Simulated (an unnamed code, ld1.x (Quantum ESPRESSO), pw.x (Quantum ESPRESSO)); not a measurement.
What a changed setting does to a pw.x run (fcc Rb)

Potential: PAW, ld1.x (Quantum ESPRESSO) 7.5, PBE; core [Ar] 3d10, reference 4s2 4p6 5s1 5p0; waves: 4s (bound): rcut 2.80, rcutus 3.05 bohr; 5s (bound): rcut 2.80, rcutus 3.05 bohr; 4p (bound): rcut 2.32, rcutus 2.46 bohr; 5p (bound, empty): rcut 2.32, rcutus 2.46 bohr; 4d channel at -0.05 Ry: rcut 2.05, rcutus 2.85 bohr; 4d channel at 2 Ry: rcut 2.05, rcutus 2.85 bohr; local part: all-electron potential smoothed inside 3.15 bohr (lloc = -1); core correction: Bessel-smoothed model core inside 1.50 bohr; augmentation: PSQ, inside the norm-conserving radii.

The reference run (k-mesh 8³, cutoffs 40/320 Ry, Fermi–Dirac 0.01 Ry, mixing_beta 0.4, conv_thr 1e-9, no spin) gives 0.01 GPa at 92.108 Å³/atom, where all-electron LAPW gives -0.00 GPa. This run, with its own iteration cap, changes degauss to 1e-05, a wrong or extreme entry chosen on purpose.

```
&control
  calculation='scf', prefix='x', pseudo_dir='./', outdir='./tmp', tstress=.true., disk_io='none'
/
&system
  ibrav=0, nat=1, ntyp=1, ecutwfc=40, ecutrho=320, nbnd=12,
  occupations='smearing', smearing='fd', degauss=1e-05
/
&electrons
  conv_thr=1e-09, mixing_beta=0.4, electron_maxstep=70
/
ATOMIC_SPECIES
Rb 1.0 Rb.UPF
CELL_PARAMETERS angstrom
  0.00000000 3.58444938 3.58444938
  3.58444938 0.00000000 3.58444938
  3.58444938 3.58444938 0.00000000
ATOMIC_POSITIONS crystal
Rb 0.0000 0.0000 0.0000
K_POINTS automatic
8 8 8 0 0 0
```

```bash
pw.x < Rb.scf.in > Rb.scf.out
```

Q: How does the run end?

A: It converges in 12 iterations; the free energy moves by +29.2 meV/atom and the pressure by -0.01 GPa. With next to no smearing the run approaches the zero-width result on this mesh, which converges more slowly with k-points.

```
Message from routine setup:
     using ibrav=0 with symmetry is DISCOURAGED, use correct ibrav instead
     lattice parameter (alat)  =       9.5794  a.u.
     unit-cell volume          =     621.5756 (a.u.)^3
     number of electrons       =         9.00
     number of Kohn-Sham states=           12
     kinetic-energy cutoff     =      40.0000  Ry
     charge density cutoff     =     320.0000  Ry
     scf convergence threshold =      1.0E-09
     Exchange-correlation= SLA  PW   PBX  PBC
     number of k points=    29  Fermi-Dirac smearing, width (Ry)=  0.0000
     iteration #  1     ecut=    40.00 Ry     beta= 0.40
     total energy              =    -239.92015743 Ry
     estimated scf accuracy    <       0.01782777 Ry
     iteration #  2     ecut=    40.00 Ry     beta= 0.40
     total energy              =    -239.91994602 Ry
     estimated scf accuracy    <       0.00276661 Ry
     iteration #  3     ecut=    40.00 Ry     beta= 0.40
     total energy              =    -239.92031937 Ry
     estimated scf accuracy    <       0.00035668 Ry
     [... 6 iterations left out ...]
     iteration # 10     ecut=    40.00 Ry     beta= 0.40
     total energy              =    -239.92034548 Ry
     estimated scf accuracy    <       0.00000003 Ry
     iteration # 11     ecut=    40.00 Ry     beta= 0.40
     total energy              =    -239.92034548 Ry
     estimated scf accuracy    <          2.2E-09 Ry
     iteration # 12     ecut=    40.00 Ry     beta= 0.40
     the Fermi energy is     1.6520 ev
!    total energy              =    -239.92034548 Ry
     estimated scf accuracy    <          2.0E-10 Ry
     smearing contrib. (-TS)   =      -0.00000016 Ry
     The total energy is F=E-TS. E is the sum of the following terms:
     one-electron contribution =     -25.43848210 Ry
     hartree contribution      =      16.07608826 Ry
     xc contribution           =     -10.83497444 Ry
     ewald contribution        =     -27.41321549 Ry
     one-center paw contrib.   =    -192.30976155 Ry
     convergence has been achieved in  12 iterations
          total   stress  (Ry/bohr**3)                   (kbar)     P=       -0.06
     Message from routine punch:
     Nothing written, as per user request (disk_io='none')
```

The run took about 24 s on one core of a shared host (Neoverse-V2, 32 threads, 247 GiB, load 19).
